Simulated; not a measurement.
**What DFT gives for LuAu**

```xyz
8
Lattice="7.1798 3.5795 -0.0153 -0.0149 7.1888 -0.0004 -0.0075 -0.0002 3.6011" Properties=species:S:1:pos:R:3 pbc="T T T"
Au   -0.0174    7.1625    3.5785
Au    7.1685    7.1662    0.0034
Au    3.5525    3.5912    0.0057
Au    3.5433    7.1846    0.0776
Lu    1.7566    1.8169    1.8009
Lu    1.7662    5.3830    1.7775
Lu    5.4295    5.4276    1.7713
Lu    5.3701    8.9916    1.7761
```

Level: r2SCAN, no spin polarisation; 500 eV; 3×3×5 Γ-centred mesh; fermi-dirac occupations (width 0.0791 eV); the program, fixed geometry.

(1) What happens at the Fermi level?

(2) Where is the largest force?

(3) What is the formation energy?

(4) Is the cell too large or too small?

(5) Give the Bader charges.

Origin: a strained cell with displaced atoms, so it need not be a known compound. Caveats: the k mesh is coarse if the cell is a metal.

Results:

(1) It is a metal, with about 3.8 states/eV a cell as the mean within 0.25 eV of the Fermi level.

(2) The largest is on Lu7: 0.41 eV/Å, components (-0.36, -0.20, 0.06). It makes 149° with the line to a nearest neighbour, Au2 at 3.03 Å, pointing away from it.

(3) -0.90 eV an atom against the elements' usual phases (free molecules for gases, crystals otherwise, with no correction for O₂ or N₂), so it is bound against them; other compounds may still compete. Relaxing would lower it.

(4) The pressure is -7.0 GPa (compression positive), so with the atoms held at these fractions the cell would first shrink. The principal stresses -7.6, -6.7, -6.5 GPa differ, so its shape would change too.

(5) Bader charges in e: Lu +1.70, Au -1.74 to -1.68. In the mean Lu gives up most and Au takes most.

Run time: the run behind this (8 atoms in its input) needed 1.8 min of wall time on 2 threads (processor not recorded). The program was a development build.
